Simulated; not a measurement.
# Electric field gradients in Te₄Mo₃ at a changed volume

The cell is a measured structure from the Crystallography Open Database (COD), relaxed with PBE at fixed cell and then changed (volume scaled by 1.04, ions relaxed).

```yaml
crystal:
  lattice:
    - [5.15647, 2.97709, 3.94254]
    - [-5.15647, 2.97709, 3.94254]
    - [0.00000, -5.95418, 3.94254]
  atoms:
    - { symbol: Te, position: [0.28873, 0.28873, 0.28873] }
    - { symbol: Te, position: [0.71127, 0.71127, 0.71127] }
    - { symbol: Te, position: [0.87991, 0.61794, 0.24176] }
    - { symbol: Te, position: [0.24176, 0.87991, 0.61794] }
    - { symbol: Te, position: [0.61794, 0.24176, 0.87991] }
    - { symbol: Te, position: [0.12009, 0.38206, 0.75824] }
    - { symbol: Te, position: [0.75824, 0.12009, 0.38206] }
    - { symbol: Te, position: [0.38206, 0.75824, 0.12009] }
    - { symbol: Mo, position: [0.95482, 0.25462, 0.08092] }
    - { symbol: Mo, position: [0.08092, 0.95482, 0.25462] }
    - { symbol: Mo, position: [0.25462, 0.08092, 0.95482] }
    - { symbol: Mo, position: [0.04518, 0.74538, 0.91908] }
    - { symbol: Mo, position: [0.91908, 0.04518, 0.74538] }
    - { symbol: Mo, position: [0.74538, 0.91908, 0.04518] }
```

Sites (sets of like atoms) are named by element and the number of their first atom in this list.

Method: Kohn–Sham DFT, PBE, plane waves and PAW, scalar-relativistic, 420 eV cutoff, Γ-centred 5×5×5 k-points, Fermi–Dirac smearing 0.05 eV.

Conventions: |V_zz| ≥ |V_yy| ≥ |V_xx|, η = (V_xx − V_yy)/V_zz, C_Q = eQV_zz/h. Directions are in the Cartesian axes of the cell vectors above, for the atom listed; none is given where the gradient is under 0.02 or η is above 0.95.

```
site  first atom                               first shell  V_zz (10²¹ V/m²)     η  direction of V_zz (x, y, z)
 Te1           1                            3 Mo at 2.75 Å             -8.47  0.00               0.00 0.00 1.00
 Te3           3                       4 Mo at 2.74–2.87 Å             11.60  0.75             0.80 -0.56 -0.22
  Mo           9  4 Mo at 2.69–2.77 Å, 5 Te at 2.74–2.87 Å              3.05  0.28              -0.05 0.99 0.14
```

An axis of threefold or higher order runs through Te1, so V_zz lies along it and η is zero.

The run finds no gap above 0.1 eV (a metal, or nearly one), so the gradients can move by 10 % or more with the k-mesh. Without spin–orbit coupling the gradients at and beside Te can be off by some per cent, at some sites by more.

The relaxation (4 steps) took 28 s of wall time (1.8 min of CPU time) and 1.8 GiB at its peak, on 4 threads of Intel Xeon 6975P-C (Granite Rapids) (x86_64; 16 cores open to the job, memory cap 8.0 GiB, no GPU), a shared host with a load of 0.1 a core.
